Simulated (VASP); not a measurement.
# Find the fault: PbS, atomisation energy

PbS, molecule in box, 2 atoms in the cell. PBE; PAW potentials S, Pb_d (PBE set).

The run ends normally, but its results are wrong: atomisation energy 6.672 in place of 5.021 eV.

The input:

INCAR.step1:
```
  PREC = Accurate
  ENCUT = 340
  EDIFF = 1E-6
  ISMEAR = 0
  SIGMA = 0.002
  LREAL = F
  LASPH = T
  ALGO = All
  NELM = 300
  LWAVE = F
  LCHARG = F
  GGA = PE
  ISYM = 0
  ISEARCH = 1
  LMAXMIX = 4
  NBANDS = 9
```

INCAR.step2, as INCAR.step1 but for:
```
- NBANDS = 9
+ NBANDS = 13
```

INCAR.step3:
```
  PREC = Accurate
  ENCUT = 340
  EDIFF = 1E-6
  ISMEAR = 0
  SIGMA = 0.01
  LREAL = F
  LASPH = T
  ALGO = Normal
  NELM = 120
  LWAVE = F
  LCHARG = F
  GGA = PE
  ISYM = 0
  IBRION = 2
  NSW = 40
  EDIFFG = -0.01
```

KPOINTS:
```
Automatic mesh
0
Gamma
  1 1 1
  0 0 0
```

POSCAR.step1:
```
S
1.0
   12.0000000000      0.0000000000      0.0000000000
    0.0000000000     12.4000000000      0.0000000000
    0.0000000000      0.0000000000     12.8000000000
S
1
Direct
    0.5000000000      0.5000000000      0.5000000000
```

POSCAR.step2:
```
Pb
1.0
   12.0000000000      0.0000000000      0.0000000000
    0.0000000000     12.4000000000      0.0000000000
    0.0000000000      0.0000000000     12.8000000000
Pb
1
Direct
    0.5000000000      0.5000000000      0.5000000000
```

POSCAR.step3:
```
PbS
1.0
   12.3100000000      0.0000000000      0.0000000000
    0.0000000000     12.3100000000      0.0000000000
    0.0000000000      0.0000000000     12.3100000000
S Pb
1 1
Direct
    0.5000000015      0.5000000010      0.4061495028
    0.4999999985      0.4999999990      0.5938504972
```

Commands (each step's output is kept before the next begins):
```
cat potpaw_PBE.64/S/POTCAR > POTCAR
cp INCAR.step1 INCAR
cp POSCAR.step1 POSCAR
mpirun -np 4 vasp_gam > vasp.out
cat potpaw_PBE.64/Pb_d/POTCAR > POTCAR
rm WAVECAR CHG
cp INCAR.step2 INCAR
cp POSCAR.step2 POSCAR
mpirun -np 4 vasp_gam > vasp.out
cat potpaw_PBE.64/S/POTCAR potpaw_PBE.64/Pb_d/POTCAR > POTCAR
rm WAVECAR CHG
cp INCAR.step3 INCAR
cp POSCAR.step3 POSCAR
mpirun -np 4 vasp_gam > vasp.out
```

## Answer

Cause: free atom without spin. Most free atoms have unpaired electrons. Without spin polarisation the atom lies too high, and the solid or molecule seems too strongly bound.

Changes that mend it:
```
(steps 1 and 2)
+ ISPIN = 2
+ MAGMOM = 2
```

The working inputs serve as the yardstick here. Their own meshes and cutoffs needn't be converged.

Time and hardware: 3 timed runs behind this (inputs of 2 atoms) took 98 s to 57 min of wall time each, on 4 MPI ranks of Intel Xeon Platinum 8259CL (Skylake/Cascade Lake). Among them: PBE relaxation, 57 min. The hosts were shared with other jobs.
